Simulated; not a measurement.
Write the native input for the program that does the following.

```
Task                : single point
Functional          : PBEsol
Potentials or basis : all-electron LAPW, scalar-relativistic
Cutoff              : 190 eV (chosen from the basis error)
Basis error allowed : 0.001 eV/atom
k mesh              : 5 × 5 × 5
Occupations         : gaussian, width 0.05 eV
Spin                : collinear spin, ferromagnetic start
Starting moments    : [0.5, 0.0] μB
Hubbard terms       : Pd d U = 6 eV
```

The system is TePd.

```
CELL_PARAMETERS angstrom
3.63109 0.00000 0.00000
0.00000 3.63109 0.00000
0.00000 0.00000 3.63109
ATOMIC_POSITIONS crystal
Pd 0.00000 0.00000 0.00000
Te 0.50000 0.50000 0.50000
```

Measurements of this composition are mostly on another form, of space group No. 194.

The input as run:

input.yaml

```yaml
crystal:
  lattice:
    - [3.63109312, 0.0, 0.0]
    - [0.0, 3.63109312, 0.0]
    - [0.0, 0.0, 3.63109312]
  atoms:
    - { symbol: Pd, position: [0.0, 0.0, 0.0], spin: 0.5 }
    - { symbol: Te, position: [0.5, 0.5, 0.5] }
kpoints:
  mp_grid: { grid: [5, 5, 5] }
scf:
  occupations: { method: gaussian, width: 0.05 }
hamiltonian:
  xc: pbesol
  pseudopotentials: { kind: all_electron, lapw: { basis_error: 0.001 } }
  hubbard:
    sites: [{ species: Pd, l: d, u_eff: 6 }]
    double_counting: fll
    projectors: ortho-atomic
magnetization:
  spin_polarized: true
output:
  forces: true
  stress: true
  eigenvalues: true
  hubbard: {}
```

Potentials or basis: all-electron LAPW, scalar-relativistic.

Run with:

```bash
$ dft run input.yaml --threads 1 --pin off --max-ram 3072MiB --backend cpu --events-out ev --progress --plain --runs-dir out
```

It gave:

| Quantity | Value |
| --- | --- |
| Pressure | -13.8 GPa |
| Band gap on the k mesh | none (metal or under the smearing width) |
| Net moment | 0.00 μB per cell |
| Absolute moment | 0.00 μB per cell |

Caveat: the k mesh is thin for a metal, which can move the energy by tens of meV per atom; U is the effective U less J, on atomic orbitals that reach past the spheres; the U is typed as a test and isn't derived for this compound; the starting moments weren't kept.

Wall time 12 s on 1 thread of Arm Neoverse V2, on a shared host, peak memory 0.34 GiB.
